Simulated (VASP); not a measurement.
Set up this calculation in VASP 6.6.1, as the native input.

- Task: relaxation of cell and atoms
- Functional: optB88-vdW
- Potentials or basis: VASP PAW PBE potentials, release 64 (Rh_pv, Pt)
- Cutoff: 600 eV
- k mesh: 9 × 9 × 9
- Occupations: fermi-dirac, width 0.05 eV
- Spin: no spin polarisation
- Further INCAR settings: ALGO = Fast; EDIFF = 1e-07; IBRION = 2; EDIFFG = -0.01; NSW = 60; ISIF = 3

The structure of PtRh lies in POSCAR:

```
PtRh
1.0
    0.0000000000      2.4348554400      2.4348554400
    2.4348554400      0.0000000000      2.4348554400
    2.4348554400      2.4348554400      0.0000000000
Rh Pt
1 1
Direct
    0.5000000000      0.5000000000      0.5000000000
    0.0000000000      0.0000000000      0.0000000000
```

The cell was built by a generator and needn't be a form met in nature.

One way to write it, as run:

INCAR

```
SYSTEM = PtRh
PREC     = Accurate       ! precision mode
ENCUT    = 600            ! plane-wave cutoff, eV
EDIFF    = 1E-7           ! SCF threshold, eV
ISMEAR   = -1             ! smearing method
SIGMA    = 0.05           ! smearing width, eV
LREAL    = .False.        ! projectors in reciprocal space
LASPH    = .True.         ! aspherical terms in the spheres
NELM     = 60             ! most SCF steps
ALGO     = Fast           ! electronic algorithm
ISIF     = 3              ! what is computed and relaxed
LWAVE    = .False.        ! write WAVECAR
LCHARG   = .False.        ! write CHGCAR
GGA      = BO             ! functional
LUSE_VDW = .True.       
AGGAC    = 0.0          
PARAM1   = 0.1833333333 
PARAM2   = 0.22         
IBRION   = 2              ! ionic algorithm
NSW      = 60             ! ionic steps
EDIFFG   = -0.01          ! ionic threshold
```

KPOINTS

```
regular mesh
0
Gamma
  9 9 9
  0 0 0
```

Potentials or basis: VASP PAW PBE potentials, release 64 (Rh_pv, Pt).

Command:

```bash
$ cat potpaw_PBE.64/Rh_pv/POTCAR potpaw_PBE.64/Pt/POTCAR > POTCAR
$ mpirun -np 1 vasp_std > vasp.out
```

Results of the run:

```
Relaxed volume                         : 17.26 Å³/atom
Relaxed cell                           : a = 3.655 Å, b = 3.655 Å, c = 3.655 Å, α = 60.00°, β = 60.00°, γ = 60.00°
Space group after relaxing (to 0.05 Å) : Fm-3m (No. 225)
Energy gained by relaxing              : 392.0 meV/atom
Ionic steps                            : 8
Pressure after relaxing                : 0.0 GPa
Band gap on the k mesh                 : none (metal or under the smearing width)
```

Caveat: the volume moved by over 15 % at a fixed basis, so the end points are rough; the PAW data sets were made with another functional, which shifts forces and pressure a little.

Run time: 3.6 min on 1 thread of Intel(R) Xeon(R) 6975P-C (Granite Rapids) (shared host), peak memory 0.34 GiB.
